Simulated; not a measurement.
RbH (CsCl type), relaxed with r2SCAN, was run under altered settings. All numbers are computed, without spin polarisation but where a row says otherwise.

```
CELL_PARAMETERS angstrom
3.56842 0.00000 0.00000
0.00000 3.56842 0.00000
0.00000 0.00000 3.56842
ATOMIC_POSITIONS crystal
Rb 0.00000 0.00000 0.00000
H 0.50000 0.50000 0.50000
```

The base run's other keys:
```yaml
kpoints:
  mp_grid: { grid: [4, 4, 4] }
hamiltonian:
  xc: hse06
scf:
  occupations: { method: fixed }
  n_extra_bands: 4
```

It takes 9 iterations with 895 plane waves at 420 eV and 10 k points, and leaves a mean stress of +0.34 GPa. The gap over this mesh is 3.318 eV. It ran on 4 threads of Arm Neoverse N1, on a shared host.

Outcomes, with energy and stress as changes against the base:
```tsv
setting	outcome	ΔF (meV/atom)	Δ mean stress (GPa)	gap on the mesh (eV)	iterations	wall time
scf.exx.ecutfock_ratio: 2	converged	0.0	0.0	3.318	9	5.5 s
hamiltonian.xc: r2scan50 (cutoff then 500 eV)	converged	–	-0.6	5.811	12	8.6 s
PBE hybrid, exx coeff 0.5, omega 0.3 1/Å	converged	–	-0.3	3.893	11	5.8 s
PBE hybrid, exx coeff 1.0, unscreened	converged	–	-1.1	9.302	15	7.2 s
PBE hybrid, exx coeff 1.5, unscreened	refused	–	–	–	–	0.04 s
scf.occupations: gaussian 0.5	converged	0.0	0.0	3.318	9	5.4 s
```
A dash marks a value that wasn't obtained or can't be compared. Stress is positive in compression. The base took 5.4 s.

- hamiltonian.xc: r2scan50. The cutoff follows the functional, from 420 to 500 eV. The mean stress moves by -0.6 GPa and the gap on the mesh by +2.493 eV (to 5.811). It's another functional on the same cell, so totals aren't comparable.
- PBE hybrid, exx coeff 0.5, omega 0.3 1/Å. That is 50 % exact exchange, screened with ω = 0.3 1/Å, against HSE06's 25 % screened at 0.208 1/Å. The mean stress moves by -0.3 GPa and the gap on the mesh by +0.575 eV (to 3.893). Totals of different functionals aren't comparable.
- PBE hybrid, exx coeff 1.0, unscreened. That is 100 % exact exchange, at all ranges, against HSE06's 25 % screened at 0.208 1/Å. The mean stress moves by -1.1 GPa and the gap on the mesh by +5.984 eV (to 9.302). Totals of different functionals aren't comparable.
- PBE hybrid, exx coeff 1.5, unscreened. The program doesn't start. Error: invalid value for `hamiltonian.xc.exx.coeff`: must be finite and in (0, 1]; got 1.5

Within 1 meV an atom, 0.1 GPa and 0.005 eV of the base stay: scf.exx.ecutfock_ratio: 2; scf.occupations: gaussian 0.5.

The stress of a hybrid is loosely converged in these runs.

The meshes of the hybrids are coarse, so their gaps aren't converged to the digits shown.
